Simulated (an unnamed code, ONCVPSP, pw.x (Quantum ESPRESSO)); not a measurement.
## Equation-of-state test of one ONCV potential (magnesium)

magnesium, optimised norm-conserving Vanderbilt (ONCV), made with ONCVPSP 4.0.1.1 (patched build) (PBE, scalar-relativistic). Core [Ne], reference 3s2. Waves: 3s: rc 2.65 bohr, ncon 4, nbas 7, qcut 2.3 1/bohr, 3 projectors, debl 1.7 Ha; p scattering state at 0.15 Ha: rc 2.10 bohr, ncon 4, nbas 9, qcut 4.7 1/bohr, 2 projectors, debl 2.9 Ha; d scattering state at 0.06 Ha: rc 2.10 bohr, ncon 4, nbas 7, qcut 3.5 1/bohr, 2 projectors, debl 3.9 Ha. Local part: polynomial inside 1.55 bohr (lpopt 5, dvloc0 3 Ha). Core correction: Teter function, fcfact 4.25, rcfact 1.25.

Crystal test: fcc Mg in pw.x 7.5, no spin, 13³ k-points, Fermi–Dirac smearing 0.01 Ry, cutoffs 50/200 Ry. The reference is all-electron LAPW (unnamed code) with the same functional, mesh and smearing; V0 and B0 come from Birch–Murnaghan fits to the pressures at five volumes. Errors are pseudo minus all-electron; Δ is the rms difference of the E(V) curves that follow from these fits, minima aligned, over ±6 % about the mean V0. Mesh and smearing are coarse, so the numbers serve the comparison and aren't converged zero-temperature values; the lattice is a test structure that the element need not adopt.

All-electron: a0 = 4.524 Å (V0 = 23.15 Å³/atom), B0 = 35.0 GPa.

How far does the potential miss the all-electron equation of state?

mean pressure error (GPa): +0.02; a0 (Å): 4.525; a0 error (%): +0.02; B0 error (%): -0.1; Δ (meV/atom): 0.1.

```tsv
V (Å³/atom)	P all-electron (GPa)	P pseudo (GPa)
22.038	1.91	1.93
22.618	0.86	0.88
23.198	-0.07	-0.05
23.778	-0.88	-0.87
24.358	-1.60	-1.59
```

At the middle volume, how do free energy and pressure move when the wave cutoff is lowered (ecutrho kept at four times it)?

```
cutoff (Ry)  shift of F (meV/atom)  shift of P (GPa)
         22                   +8.5             -0.03
         30                   +2.3             -0.07
         40                   +0.3             +0.01
```

The run at the middle volume (84 k-points, 7 iterations) took about 16 s on one core of a shared host (Neoverse-N1, 64 threads, 124 GiB, load 53).
